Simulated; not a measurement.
A crystal relaxed with r2SCAN in a plane-wave code has space group R-3m:H (No. 166) and a = 4.493 Å, c = 22.203 Å.

```json
{"atom": "S", "site": "3a", "x": "0.0000", "y": "0.0000", "z": "0.0000"}
{"atom": "Xx", "site": "3b", "x": "0.6667", "y": "0.3333", "z": "0.8333"}
{"atom": "Sr", "site": "6c", "x": "0.3333", "y": "0.6667", "z": "0.9244"}
```

The r2SCAN gap is indirect, 2.07 eV (Γ to F), below the direct gap of 2.70 eV at F. HSE06 gives an indirect gap of 2.45 eV, from Γ to F; the least direct gap is 3.13 eV at F. Meshes: r2SCAN 6×6×6, HSE06 4×4×4.

Q: Which element is Xx?
A. O
B. Se
C. Te

A: C. Xx is Te: Sr2TeS as one 4-atom ordering (R-3m) on the rocksalt lattice. Around S lie 6 Sr at 3.09 Å; around Te lie 6 Sr at 3.29 Å; around Sr lie 3 S at 3.09 Å and 3 Te at 3.29 Å.

Note: simulated data, non-magnetic, for a generated structure that need not be the stable one.

No spin-orbit coupling is included; it can move band edges with weight on the heavy atoms by tenths of an eV.

Timing: 6 timed runs behind this (inputs of 4 atoms) took 6 s to 2.1 min of wall time each (median 21 s), on 2 threads of Arm Neoverse V2. For example: r2SCAN single point, 9.6 s; r2SCAN relaxation, 28 s; HSE06 single point, 2.1 min. This isn't a like-for-like benchmark. The hosts were shared, and the program was a development build.
